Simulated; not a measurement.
# Two self-consistent states of NiF3, part 2 of 2

Aim: solve NiF3 (a cell made from a known one by substitution) from each of its saved states, at one geometry and mesh, and see which is lowest and how they differ.

DFT, PBE, with U_eff = 5.79 eV on Ni d, plane waves, PAW.

## (4) Run from state B

File input.yaml:

```yaml
crystal:
  lattice:
    - [2.160984, -1.587687, -3.957289]
    - [0.006788, 2.65928, -3.938807]
    - [3.087218, 1.592184, 3.951294]
  atoms:
    - { symbol: F, position: [0.90807, 0.597539, 0.748181] }
    - { symbol: F, position: [0.259769, 0.914701, 0.774622] }
    - { symbol: F, position: [0.586051, 0.268904, 0.751418] }
    - { symbol: F, position: [0.106444, 0.426014, 0.229252] }
    - { symbol: F, position: [0.748384, 0.072616, 0.272541] }
    - { symbol: F, position: [0.452467, 0.73575, 0.265364] }
    - { symbol: Ni, position: [0.000286, 0.978265, 0.996655], spin: 2.0 }
    - { symbol: Ni, position: [0.49476, 0.525039, 0.514413], spin: -2.0 }
kpoints:
  mp_grid: { grid: [5, 5, 4], shift: [0.0, 0.5, 0.5] }
magnetization:
  spin_polarized: true
scf:
  occupations: { method: gaussian, width: 0.0506 }
  lower_state_search: "off"
  max_iter: 200
hamiltonian:
  pseudopotentials: { kind: paw }
  xc: pbe
  hubbard:
    projectors: all-electron-ortho-atomic
    sites: [{ species: Ni, l: d, u_eff: 5.79 }]
    double_counting: amf
basis:
  ecutwfc: 420
  fft_grid_basis: typed
output:
  forces: true
  stress: true
  eigenvalues: true
  bader: true
  populations: true
  elf: true
  write_potential: true
  volumetric_format: npy
  dos:
    e_range: [-12, 8]
    de: 0.05
    projected: { site_lists: { F: [F], Ni: [Ni] } }
  write_density: true
checkpoint:
  read: saved_state
```

Run with:

```bash
$ dft run input.yaml --threads 1 --pin off --max-ram 2560MiB --backend cpu --events-out ev --progress --plain --runs-dir out
```

What it wrote:

```text
Warning: checkpoint.read: basis.xc_grid differs: saved 1, current 2 (points along each axis for each point of the dense box; where the key is left out runs that use forces, runs that use the stress, dielectric runs by a finite field, finite-displacement phonons, runs of phonons.displacement_patterns under a GGA or a meta-GGA, phonons by method: dfpt, dielectric runs by the response, runs on support functions, runs on PAW files under a meta-GGA or a hybrid on one, runs at kind: all_electron or under a hybrid on a GGA, runs under a text's formulas of a gradient, and runs on PAW files that evaluate rPW86 or Becke's exchange or LYP's correlation can take a finer level, which can go by the root key accuracy; a number is taken as typed: the saved number, typed, holds this deck to the state's level, where the deck is accepted there); the SCF iterates at this deck's level from the saved density; a trajectory continued from that state goes on on another energy surface; basis.xc_grid: 1, typed and accepted, keeps it on the saved one
Warning: RAYON_NUM_THREADS=1 ignored (pool sized by the plan → 1); use --threads N
F: projections on atomic orbitals take those of the free atom [He] 2s2 2p5, of charge +0.00 (hamiltonian.pseudopotentials.projection_atoms); the dataset's partial waves leave at most 1.6e-8 of an orbital's norm unspanned inside its sphere
Ni: projections on atomic orbitals take those of the free atom [Ne] 3s2 3p6 3d8 4s2, of charge +0.00 (hamiltonian.pseudopotentials.projection_atoms); the dataset's partial waves leave at most 1.6e-6 of an orbital's norm unspanned inside its sphere
Engine: dft, aarch64-unknown-linux-gnu
Pseudopotentials: kind: paw
Pseudopotential: F, paw, valence charge 7, recommended cutoff 420 eV (normal), F.paw
Pseudopotential: Ni, paw, valence charge 18, recommended cutoff 420 eV (normal), Ni.paw
Functional definition: PBE
  parameter kappa = 0.804
  parameter beta = 0.06672455060314922
  exchange = pbe_x(kappa = kappa, mu = beta*pi^2/3)
  correlation = pbe_c(beta = beta)
Crystal: 8 atoms, lattice volume = 88.053 Å³
Basis set: ecut = 420 eV, 1711 PW (Γ), exchange–correlation on 64×64×72 points (8 copies of the dense FFT grid, shifted against one another)
Bands: 50, of which v1, the nominal top of the filled ones, is band 39 counted from 1 (38 counted from 0)
Symmetry: 1 space group operations
Space group: P1 (ITA 1), of the structure as read, at distance tolerance 4.4e-5 Å
Magnetic group: BNS 1.1 (UNI 1), of the structure as read, at distance tolerance 4.4e-5 Å
k-points: 50 of 100 (time reversal used)
Non-local potential: F, projectors of the file, l = 0: 2, l = 1: 2, l = 2: 1
Non-local potential: Ni, projectors of the file, l = 0: 3, l = 1: 2, l = 2: 3, l = 3: 1
PAW form: soft (Blöchl's): semilocal exchange-correlation on the pseudo side does not see the compensation charge
PAW one-centre angular grid: F, 110 points (default); XC on 64 Gauss nodes
PAW one-centre angular grid: Ni, 590 points (default); XC on 64 Gauss nodes
Initial density: read from a saved state, or passed on in memory by an earlier SCF of this step, an earlier step, the calling program or the single point that the run made first
Starting moments: Σ|m| = 4 μB on 2 of 8 sites; this step starts from the density that it was given
Initial wavefunctions: pseudopotential atomic-orbital guess
Functional: x = pbe(κ = 0.804, μ = 0.2195149727645171), c = pbe(β = 0.06672455060314922)
iter 1 solved again at ethr=1.77e-4 eV; its pass at ethr=3.10e-3 eV (dr2=1.38e-1 eV) is discarded
SCF iter   1: F=—  HF=-16526.873645 eV  |F-HF|=—  |Δ(HF+E_count)|=         —  Δρ=3.50e-2 (↑3.50e-2 ↓3.39e-2)  dr2=1.38e-1  dr2_m=4.38e-1  M=0.000 μB ∫|m|=2.237 μB  β_m=0.30  ethr=1.77e-4  ⟨swp⟩=2.1  Hψ=24131  notcnv=0
preconditioner: auto → Resta (q_TF=auto, 2.674 Å⁻¹)  ε∞=4.6  [insulator: Δε(μ)=1.093 eV  Ē_g=16.464 eV  σ=0.051 eV  W_gap=1.00  n_scr=26 (ndim 8)  ℏωp=31.2 eV  f_vac=0.138  D(μ)=0.00/eV (n_scr^D=0)  ε∞_Penn≈4.6  vacuum switching on, ρ_ref=2.0e-2 e/Å³]
spin=Collinear: Resta preconditioning applied to the charge; magnetization (m = ρ↑ − ρ↓) channel mixes plain (no charge-response kernel on spin).
SCF iter   2: F=—  HF=-16528.109271 eV  |F-HF|=—  |Δ(HF+E_count)|=    1.24e0  Δρ=2.45e-2 (↑2.45e-2 ↓2.38e-2)  dr2=6.76e-2  dr2_m=2.12e-1  M=0.000 μB ∫|m|=2.232 μB  β_m=0.30  ethr=1.76e-4  ⟨swp⟩=3.5  Hψ=8665  notcnv=0
SCF iter   3: F=—  HF=-16528.867619 eV  |F-HF|=—  |Δ(HF+E_count)|=   7.58e-1  Δρ=1.18e-2 (↑1.18e-2 ↓1.16e-2)  dr2=3.42e-3  dr2_m=1.05e-1  M=0.000 μB ∫|m|=2.237 μB  β_m=0.30  ethr=8.67e-5  ⟨swp⟩=3.0  Hψ=9930  notcnv=0
SCF iter   4: F=—  HF=-16529.100444 eV  |F-HF|=—  |Δ(HF+E_count)|=   2.33e-1  Δρ=8.00e-3 (↑8.00e-3 ↓7.99e-3)  dr2=1.51e-3  dr2_m=5.09e-2  M=0.000 μB ∫|m|=2.233 μB  β_m=0.30  ethr=4.38e-6  ⟨swp⟩=3.1  Hψ=10215  notcnv=0
SCF iter   5: F=—  HF=-16529.273773 eV  |F-HF|=—  |Δ(HF+E_count)|=   1.73e-1  Δρ=5.62e-3 (↑5.62e-3 ↓5.60e-3)  dr2=1.04e-3  dr2_m=2.50e-2  M=0.000 μB ∫|m|=2.232 μB  β_m=0.30  ethr=1.94e-6  ⟨swp⟩=2.3  Hψ=9453  notcnv=0  defer=39
SCF iter   6: F=—  HF=-16529.385162 eV  |F-HF|=—  |Δ(HF+E_count)|=   1.11e-1  Δρ=3.92e-3 (↑3.92e-3 ↓3.92e-3)  dr2=3.29e-4  dr2_m=1.23e-2  M=0.000 μB ∫|m|=2.231 μB  β_m=0.30  ethr=1.34e-6  ⟨swp⟩=2.0  Hψ=9296  notcnv=0  defer=65
SCF iter   7: F=—  HF=-16529.447188 eV  |F-HF|=—  |Δ(HF+E_count)|=   6.20e-2  Δρ=2.75e-3 (↑2.75e-3 ↓2.75e-3)  dr2=1.20e-4  dr2_m=6.08e-3  M=0.000 μB ∫|m|=2.231 μB  β_m=0.30  ethr=4.21e-7  ⟨swp⟩=2.0  Hψ=9879  notcnv=0  defer=96
SCF iter   8: F=—  HF=-16529.479588 eV  |F-HF|=—  |Δ(HF+E_count)|=   3.24e-2  Δρ=1.93e-3 (↑1.93e-3 ↓1.93e-3)  dr2=2.04e-5  dr2_m=3.00e-3  M=0.000 μB ∫|m|=2.231 μB  β_m=0.30  ethr=1.54e-7  ⟨swp⟩=2.0  Hψ=9812  notcnv=0  defer=102
Mixer restart at iter 8: flushing history
spin-set hold released at iteration 8 (site moments contracting): the magnetisation degrees of freedom join the quasi-Newton model from the next iteration; the mixer history was flushed
SCF iter   9: F=—  HF=-16529.495613 eV  |F-HF|=—  |Δ(HF+E_count)|=   1.60e-2  Δρ=1.35e-3 (↑1.35e-3 ↓1.35e-3)  dr2=6.02e-6  dr2_m=1.48e-3  M=0.000 μB ∫|m|=2.231 μB  β_m=0.65  ethr=2.62e-8  ⟨swp⟩=2.0  Hψ=9723  notcnv=0  defer=111
SCF iter  10: F=—  HF=-16529.511861 eV  |F-HF|=—  |Δ(HF+E_count)|=   1.62e-2  Δρ=2.35e-4 (↑2.05e-4 ↓2.35e-4)  dr2=1.05e-4  dr2_m=3.38e-6  M=0.000 μB ∫|m|=2.232 μB  β_m=0.49  ethr=7.72e-9  ⟨swp⟩=3.0  Hψ=12934  notcnv=0  defer=131
SCF iter  11: F=—  HF=-16529.511851 eV  |F-HF|=—  |Δ(HF+E_count)|=   1.02e-5  Δρ=7.29e-5 (↑4.02e-5 ↓7.29e-5)  dr2=3.65e-6  dr2_m=1.57e-6  M=0.000 μB ∫|m|=2.231 μB  β_m=0.61  ethr=7.72e-9  ⟨swp⟩=2.0  Hψ=8726  notcnv=0  defer=131
SCF iter  12: F=—  HF=-16529.511855 eV  |F-HF|=—  |Δ(HF+E_count)|=   4.16e-6  Δρ=3.88e-5 (↑3.88e-5 ↓3.05e-5)  dr2=7.08e-7  dr2_m=6.60e-7  M=0.000 μB ∫|m|=2.231 μB  β_m=0.80  ethr=4.68e-9  ⟨swp⟩=2.0  Hψ=6523  notcnv=0  defer=131
SCF iter  13: F=—  HF=-16529.511858 eV  |F-HF|=—  |Δ(HF+E_count)|=   2.77e-6  Δρ=5.85e-5 (↑4.22e-5 ↓5.85e-5)  dr2=5.10e-6  dr2_m=4.29e-7  M=0.000 μB ∫|m|=2.231 μB  β_m=0.66  ethr=9.08e-10  ⟨swp⟩=2.0  Hψ=8722  notcnv=0  defer=131  recentre
SCF iter  14: F=—  HF=-16529.511857 eV  |F-HF|=—  |Δ(HF+E_count)|=   4.24e-7  Δρ=1.75e-5 (↑1.75e-5 ↓1.41e-5)  dr2=2.95e-7  dr2_m=8.98e-8  M=0.000 μB ∫|m|=2.231 μB  β_m=0.71  ethr=9.08e-10  ⟨swp⟩=2.0  Hψ=8711  notcnv=0  defer=131
SCF iter  15: F=—  HF=-16529.511858 eV  |F-HF|=—  |Δ(HF+E_count)|=   5.84e-7  Δρ=1.38e-5 (↑1.38e-5 ↓1.27e-5)  dr2=2.96e-7  dr2_m=5.80e-8  M=0.000 μB ∫|m|=2.231 μB  β_m=0.86  ethr=3.79e-10  ⟨swp⟩=2.0  Hψ=8698  notcnv=0  defer=131
SCF iter  16: F=—  HF=-16529.511858 eV  |F-HF|=—  |Δ(HF+E_count)|=   3.59e-7  Δρ=1.09e-5 (↑9.83e-6 ↓1.09e-5)  dr2=1.74e-7  dr2_m=2.31e-8  M=0.000 μB ∫|m|=2.231 μB  β_m=0.84  ethr=3.79e-10  ⟨swp⟩=2.0  Hψ=7581  notcnv=0  defer=131
iter 17 did not close the SCF: its close was put off for a magnetic moment that had not settled (scf_convergence_deferred on its scf_iter line)
SCF iter  17: F=-16529.511858 eV  HF=-16529.511858 eV  |F-HF|=2.36e-9  |Δ(HF+E_count)|=   9.04e-8  Δρ=6.58e-6 (↑6.58e-6 ↓6.27e-6)  dr2=4.41e-8  dr2_m=1.64e-8  M=0.000 μB ∫|m|=2.231 μB  β_m=0.92  ethr=1.28e-10  ⟨swp⟩=7.0  Hψ=31712  notcnv=0
SCF iter  18: F=-16529.511858 eV  HF=-16529.511858 eV  |F-HF|=3.76e-8  |Δ(HF+E_count)|=   1.62e-7  Δρ=7.17e-6 (↑6.32e-6 ↓7.17e-6)  dr2=6.43e-8  dr2_m=1.21e-8  M=0.000 μB ∫|m|=2.232 μB  ethr=5.65e-11  ⟨swp⟩=5.6  Hψ=30137  notcnv=0
SCF 1 converged in 18 iterations: F = -16529.511858 eV  dr2 = 6.43e-8
SCF converged after 18 iterations
Magnetization: 0.0000 μB (39.0000 up, 39.0000 down)
Absolute magnetization: 2.6028 μB (∫|ρ↑−ρ↓|, with the PAW one-centre terms)
Spin contamination: 1.7763 ħ² per cell (⟨S²⟩ above its minimum at these occupations)
Per-site moments (μB) at R_I (Å): [(-0.0010672340697516275, 0.7504659545877213), (-0.02173379683060005, 0.7819712445003932), (0.04809628410345666, 0.7794395462596411), (0.003334272194373994, 0.7836522376151033), (-0.017650803134146808, 0.8286861727154842), (0.03944217572759705, 0.7719803863444341), (0.6420822378920632, 0.7504659545877213), (-0.6956159305025088, 0.7719803863444341)]
Free energy (F): -16529.511858 eV
Harris-Foulkes:  -16529.511858 eV  (|F-HF|=3.76e-8)
Internal energy: -16529.511858 eV  (E = F + TS)
E sigma→0 (E₀):  -16529.511858 eV
Fermi energy:    4.219080 eV
--- Per-component energies (eV) ---
  E_band       = -1308.887465
  E_kinetic    = 1766.523167
  E_local      = -12754.884634  (includes V_loc(G=0)·N_el)
  E_nonlocal   = 1689.753656
  E_hartree    = 5108.324018
  E_xc         = -639.612738
  E_vxc        = -820.567129  (∫ρ·V_xc dr)
  E_hubbard    = -6.085590  (on-site DFT+U / exact-exchange correction)
  E_vhub       = -12.171139  (the Hubbard potential's part of the band-sum identity)
  E_paw        = -4434.949299  (= ΣΔE_a)
  E_vpaw       = -1394.199372  (= ΣTr[D̂ρ^β])
  E_aug_tail   = 0.013096  (compensation charges beyond the density's cutoff)
  E_ewald      = -7258.593535
  E_smearing   = -0.000000  (= −TS)
  E_closure    = 0.000000  (closes the sum)
  Σ components = -16529.511858   (vs F -16529.511858, Δ=0.00e0)
DFT+U double counting: amf (around mean field; hamiltonian.hubbard.double_counting)
--- Forces (eV/Å), atoms counted from 1 ---
  atom   1  F      0.05364350     0.04652722     0.02424132
  atom   2  F     -0.18558768     0.47664668     0.58124348
  atom   3  F     -0.09483583     0.06984262    -0.32169979
  atom   4  F      0.04118704    -0.66902909     1.16059853
  atom   5  F     -0.12342889    -0.40427821    -2.00472730
  atom   6  F     -0.39543163     0.60586942     1.05868662
  atom   7  Ni     1.19593571     1.49497161    -0.71286521
  atom   8  Ni    -0.49149176    -1.62057052     0.21453240
  max |Σ_I F_I| component: 2.03e-5 eV/Å
--- Stress (GPa, compression-positive) ---
       -0.776002      -0.143110      -2.236613
       -0.143064      -0.925189      -0.931419
       -2.236739      -0.931370      -8.521101
  P = ⅓ Tr σ = -3.4074 GPa (-34.074 kbar)
--- Band table (eV; the first three rows and the last of 100) ---
  k-point 0 ↑: bands = ["-102.0971", "-100.8602", "-62.6431", "-62.2925", "-62.2292", "-61.7926", "-61.3414", "-60.3842", "-18.0875", "-17.3635", "-17.0886", "-16.8819", "-16.6180", "-16.2956", "-2.3607", "-1.9029", "-1.6157", "-1.4345", "-1.2791", "-1.1652", "-0.8176", "-0.4349", "-0.1241", "0.0464", "0.5036", "0.9725", "1.1235", "1.2873", "1.7195", "1.9382", "2.1049", "2.2184", "2.4722", "2.6231", "2.8353", "2.9000", "3.0856", "3.2353", "3.4393", "5.5009", "5.8481", "6.9747", "10.6851", "15.2293", "16.8852", "17.9797", "18.2628", "18.9893", "19.3148", "19.7978"]
  k-point 1 ↑: bands = ["-102.0971", "-100.8602", "-62.6431", "-62.2925", "-62.2292", "-61.7926", "-61.3415", "-60.3842", "-17.9834", "-17.3229", "-17.2045", "-16.9205", "-16.6363", "-16.2973", "-2.3453", "-1.7506", "-1.5203", "-1.3891", "-1.1788", "-1.0703", "-0.8289", "-0.5902", "-0.0841", "0.0817", "0.3858", "0.8219", "1.3193", "1.3821", "1.7247", "1.9422", "2.0034", "2.3040", "2.3692", "2.4835", "2.5957", "2.8316", "3.0811", "3.2361", "3.3870", "5.5535", "5.7145", "6.8360", "12.0404", "13.6816", "17.2671", "17.9724", "18.3990", "18.6157", "19.2136", "19.6062"]
  k-point 2 ↑: bands = ["-102.0971", "-100.8602", "-62.6431", "-62.2925", "-62.2292", "-61.7926", "-61.3415", "-60.3842", "-18.0061", "-17.3465", "-17.1661", "-16.9152", "-16.6255", "-16.2997", "-2.3508", "-1.7516", "-1.5316", "-1.3562", "-1.1939", "-1.1546", "-0.9110", "-0.5761", "-0.1507", "0.0985", "0.4773", "0.8642", "1.3168", "1.4809", "1.7684", "1.8520", "1.9644", "2.3254", "2.3706", "2.5102", "2.6880", "2.8407", "3.0412", "3.2262", "3.3929", "5.5045", "5.7107", "6.9264", "11.6510", "14.0953", "17.4087", "17.9257", "17.9795", "18.9066", "19.2741", "19.7408"]
  k-point 49 ↓: bands = ["-101.8073", "-101.2232", "-62.2899", "-62.1182", "-62.0613", "-61.8935", "-61.8429", "-60.6892", "-17.9114", "-17.4476", "-17.0490", "-16.8498", "-16.6160", "-16.4273", "-2.2634", "-2.0301", "-1.4865", "-1.3560", "-1.1298", "-0.9817", "-0.8459", "-0.6317", "-0.3644", "0.2431", "0.4113", "0.8006", "1.4842", "1.5094", "1.7175", "1.9447", "2.0305", "2.2648", "2.4500", "2.6980", "2.7496", "3.0313", "3.1339", "3.2854", "3.4631", "4.9031", "5.8744", "6.4365", "12.5348", "14.3396", "16.2571", "17.1207", "17.3669", "18.7980", "19.3068", "20.0422"]
Occupation matrices written to <dir>
--- Löwdin populations: 8 sites ---
  site symbol       q [e]    m [muB]
     0      F      7.5037    -0.0012
     1      F      7.5244    -0.0295
     2      F      7.5428     0.0584
     3      F      7.5329    -0.0005
     4      F      7.5337    -0.0220
     5      F      7.5157     0.0459
     6     Ni     16.2909     0.6292
     7     Ni     16.2884    -0.6789
  spilling = 0.003430 (of n_electrons = 78.000000)
--- Bader charges: 8 sites ---
  site symbol  charge [e]  shift [e]    m [muB]
     0      F     -0.5938     0.0046    -0.0024
     1      F     -0.6038     0.0038    -0.0242
     2      F     -0.6197     0.0031     0.0528
     3      F     -0.6087     0.0023     0.0017
     4      F     -0.6049     0.0017    -0.0203
     5      F     -0.5989     0.0030     0.0421
     6     Ni      1.8047     0.0075     0.6629
     7     Ni      1.8250     0.0110    -0.7125
  estimated error of the sums over rays = 2.3e-4 e
```

Wall time 3.6 min (1 thread of an Arm CPU, shared host); peak memory 0.58 GiB.

## (5) State B: levels and charges

Counts of states in windows (eV from the Fermi level; tetrahedra), total and projected:

| from | to | total | up | down | F p | Ni d |
| --- | --- | --- | --- | --- | --- | --- |
| -7.0 | -6.0 | 3.91 | 1.87 | 2.04 | 1.42 | 2.38 |
| -6.0 | -5.0 | 8.79 | 4.47 | 4.31 | 3.04 | 5.50 |
| -5.0 | -4.0 | 6.38 | 3.26 | 3.12 | 2.97 | 3.22 |
| -4.0 | -3.0 | 5.53 | 2.99 | 2.54 | 3.99 | 1.42 |
| -3.0 | -2.0 | 9.76 | 4.69 | 5.08 | 7.87 | 1.72 |
| -2.0 | -1.0 | 11.89 | 6.06 | 5.81 | 10.75 | 1.00 |
| -1.0 | 0.0 | 3.75 | 1.66 | 2.10 | 3.41 | 0.33 |
| 0.0 | 1.0 | 0.98 | 0.00 | 0.98 | 0.35 | 0.62 |
| 1.0 | 2.0 | 3.02 | 2.00 | 1.01 | 0.83 | 2.13 |
| 2.0 | 3.0 | 2.00 | 1.00 | 1.00 | 0.48 | 1.49 |
| 3.0 | 4.0 | 0.00 | 0.00 | 0.00 | 0.00 | 0.00 |

On the mesh the valence top lies at -0.52 eV and the conduction bottom at 0.52 eV on this scale.

By element, from the tables in the log (a charge is positive for electrons lost): Löwdin charges also hold the electrons that the projection spills.

| element | atoms | Bader charge (e) | Bader volume (Å³) | Löwdin charge (e) | Bader moment, size (μB) |
| --- | --- | --- | --- | --- | --- |
| F | 6 | -0.62 to -0.59 | 11.7 to 12.4 | -0.54 to -0.50 | 0.00 to 0.05 |
| Ni | 2 | +1.80 to +1.83 | 7.4 to 8.2 | +1.71 | 0.66 to 0.71 |

Löwdin charges rest on a small set of atomic orbitals that misses 0.3 % of the electrons, so they need not add up to the cell's charge and can differ from Bader's even in sign.

Occupation eigenvalues of the Hubbard shells:

```
atom  shell  spin               eigenvalues
 Ni7      d    up  0.24 0.99 1.00 1.00 1.00
 Ni7      d  down  0.20 0.38 1.00 1.00 1.00
 Ni8      d    up  0.22 0.34 1.00 1.00 1.00
 Ni8      d  down  0.28 0.98 0.99 1.00 1.00
```

The main site moments: Ni7 up, Ni8 down.

## (6) Results

The summary covers parts 1 to 2.

| state | free energy (meV/atom) | largest site moment (μB) | size of the net moment (μB/cell) | gap (eV) | pressure (GPa) | largest force (eV/Å) | SCF cycles |
| --- | --- | --- | --- | --- | --- | --- | --- |
| A | 2.6 | 0.71 | 2.00 | 1.15 | -3.2 | 2.16 | 41 |
| B | 0.0 | 0.70 | 0.00 | 1.03 | -3.4 | 2.05 | 18 |

What this shows: State B lies lowest, 2.6 meV per atom under state A. The atoms are far from rest (forces to 2.2 eV/Å), so order and character hold for this geometry alone. Every run converged, so convergence alone does not show that a state is the lowest.

Limits of this run: gaps of Fe, Co and Ni magnets can come out low on these datasets.
